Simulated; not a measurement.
Theory: DFT PBE, scalar-relativistic, plane waves, PAW, and for the lanthanide a 4f-in-core norm-conserving potential. All cells share a 690 eV cutoff and Γ-centred k meshes spaced at most about 0.3 Å⁻¹ (about 0.25 or finer for metals, 2π included). No spin polarisation.

Each guess is relaxed in cell and atoms at zero pressure, on a coarse mesh first where it starts far from rest and then on a converged one. The steps can't lower the symmetry of the start, but it can rise. Energies are static (0 K, no zero-point motion).

Two unrelaxed guesses for NaTmI4:

A.

```cif
data_structure
_symmetry_space_group_name_H-M 'P6/mmm'
_symmetry_Int_Tables_number 191
_cell_length_a 6.2067
_cell_length_b 6.2067
_cell_length_c 7.3762
_cell_angle_alpha 90.000
_cell_angle_beta 90.000
_cell_angle_gamma 120.000
_cell_volume 246.08
loop_
_atom_site_label
_atom_site_type_symbol
_atom_site_symmetry_multiplicity
_atom_site_Wyckoff_symbol
_atom_site_fract_x
_atom_site_fract_y
_atom_site_fract_z
_atom_site_occupancy
Na1 Na 1 b 0.00000 0.00000 0.50000 1
Tm1 Tm 1 a 0.00000 0.00000 0.00000 1
I1 I 2 c 0.33333 0.66667 0.00000 1
I2 I 2 d 0.33333 0.66667 0.50000 1
```

B.

```cif
data_structure
_symmetry_space_group_name_H-M 'P4/mmm'
_symmetry_Int_Tables_number 123
_cell_length_a 3.7825
_cell_length_b 3.7825
_cell_length_c 14.2535
_cell_angle_alpha 90.000
_cell_angle_beta 90.000
_cell_angle_gamma 90.000
_cell_volume 203.93
loop_
_atom_site_label
_atom_site_type_symbol
_atom_site_symmetry_multiplicity
_atom_site_Wyckoff_symbol
_atom_site_fract_x
_atom_site_fract_y
_atom_site_fract_z
_atom_site_occupancy
Na1 Na 1 b 0.00000 0.00000 0.50000 1
Tm1 Tm 1 a 0.00000 0.00000 0.00000 1
I1 I 2 h 0.50000 0.50000 0.36453 1
I2 I 2 h 0.50000 0.50000 0.86434 1
```

Question: Do they relax into the same structure? If not, which is lower?

Answer: No. B ends lower, by 0.44 eV/atom. A: P6/mmm at 41.0 Å³/atom → P6/mmm at 47.0 Å³/atom; B: P4/mmm at 34.0 Å³/atom → P4/mmm at 38.3 Å³/atom. Counting I atoms around Na and Tm (those within 1.25 times the shortest such distance or 1.15 times the sum of covalent radii, 1.27 where that leaves under three), the end of A has Na 6, Tm 6 and the end of B has Na 8, Tm 8. End of A. Conventional cell: a = 5.819 Å, c = 9.624 Å. Around Na lie 6 I at 3.36 Å; Tm has 6 I at 3.36 Å; I on its first site is surrounded by 3 I at 3.36 Å and 3 Tm at 3.36 Å; 1 more site not described. End of B. Conventional cell: a = 3.749 Å, c = 16.358 Å. Around Na lie 8 I at 3.36 Å and 4 Na at 3.75 Å; Tm has 8 I at 3.22 Å and 4 Tm at 3.75 Å; I on its first site is surrounded by 4 Na at 3.36 Å, 4 I at 3.75 Å and 2 I at 4.13–4.28 Å; 1 more site not described.

Ends held by symmetry can be saddle points. Neither end is the lowest form computed: that has space group P4/mmm (No. 123) and lies 266 meV/atom below the better end. No dispersion correction is applied, so the spacing and binding between layers, chains or molecules are poorly described (P4/mmm, P6/mmm), and this can change margins and order among such cells. Spin–orbit coupling, which can matter for I, is left out. Some structure types and database cells were kept out of the candidates from the start, so a known form may be missing.

The lanthanide is trivalent by construction, without f bands, f moments or other valences.
